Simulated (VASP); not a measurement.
# H₂Te: constrained RPA: how the levels kept from screening move one pair's Coulomb integrals

H₂Te, molecule in box, 3 atoms in the cell. PBE, constrained RPA for the effective Coulomb interaction; PAW potentials Te_GW, H_GW (PBE set).

Room added around the molecule (Å): 8; Target states: HOMO and LUMO; Empty bands asked for: 247; Cutoff of the response function (eV): 80.

## Input

INCAR.step1:
```
ALGO = Normal
EDIFF = 1E-7
ENCUT = 420
GGA = PE
ISMEAR = -1
LASPH = T
LCHARG = F
LWAVE = T
NELM = 150
PREC = Accurate
SIGMA = 0.02
```

INCAR.step2, as INCAR.step1 but for:
```
- NELM = 150
+ LOPTICS = T
+ NBANDS = 251
+ NELM = 40
+ NELMIN = 12
```

INCAR.step3:
```
ALGO = CRPA
ENCUT = 420
ENCUTGW = 80
GGA = PE
ISMEAR = -1
LASPH = T
LCHARG = F
LOCALIZED_BASIS = BLOCH
LWAVE = F
NBANDS = 252
NTARGET_STATES = 4 5
PREC = Accurate
PRECFOCK = Fast
SIGMA = 0.02
```

INCAR.step4, as INCAR.step3 but for:
```
+ NCRPA_BANDS = 4 5
```

INCAR.step5 to INCAR.step6 change the same tag again: NCRPA_BANDS = 3 4 5 6, 2 3 4 5 6 7.

KPOINTS:
```
k-points
0
Gamma
  1 1 1
```

POSCAR:
```
TeH2
1.0
    9.4200000000      0.0000000000      0.0000000000
    0.0000000000      9.9200000000      0.0000000000
    0.0000000000      0.0000000000      8.8000000000
Te H
1 2
Direct
    0.5754034000      0.4331098800      0.5448977300
    0.5406581700      0.5967389100      0.5457045500
    0.4245966000      0.4032610900      0.4542954500
```

Commands (each step's output is kept before the next begins):
```
cat potpaw_PBE.64/Te_GW/POTCAR potpaw_PBE.64/H_GW/POTCAR > POTCAR
cp INCAR.step1 INCAR
mpirun -np 4 vasp_std > vasp.out
cp INCAR.step2 INCAR
mpirun -np 4 vasp_std > vasp.out
cp INCAR.step3 INCAR
mpirun -np 4 vasp_std > vasp.out
rm WFULL*.tmp
cp INCAR.step4 INCAR
mpirun -np 4 vasp_std > vasp.out
rm WFULL*.tmp
cp INCAR.step5 INCAR
mpirun -np 4 vasp_std > vasp.out
rm WFULL*.tmp
cp INCAR.step6 INCAR
mpirun -np 4 vasp_std > vasp.out
```

## Result

- Smallest screened Coulomb mean in the table (eV): 6.88
- Largest (eV): 7.04

The same integrals with different levels kept from screening:

| Transitions left out of the screening | Number of target states | Screened Coulomb mean (eV) | Screened exchange between states (eV) | Bare exchange between states (eV) |
|---|---|---|---|---|
| nothing | 2 | 6.88 | 0.18 | 0.28 |
| HOMO and LUMO (bands 4 to 5) | 2 | 6.88 | 0.21 | 0.28 |
| HOMO-1 to LUMO+1 (bands 3 to 6) | 2 | 6.94 | 0.21 | 0.28 |
| HOMO-2 to LUMO+2 (bands 2 to 7) | 2 | 7.04 | 0.21 | 0.28 |

Target levels:

| Band | Energy (eV) | Occupation |
|---|---|---|
| 4 | -5.08 | 1.00 |
| 5 | -1.13 | 0.00 |

VASP 6.6.1 took 153 s on 4 cores (AMD EPYC 7R13 (Zen 3)), a shared host.
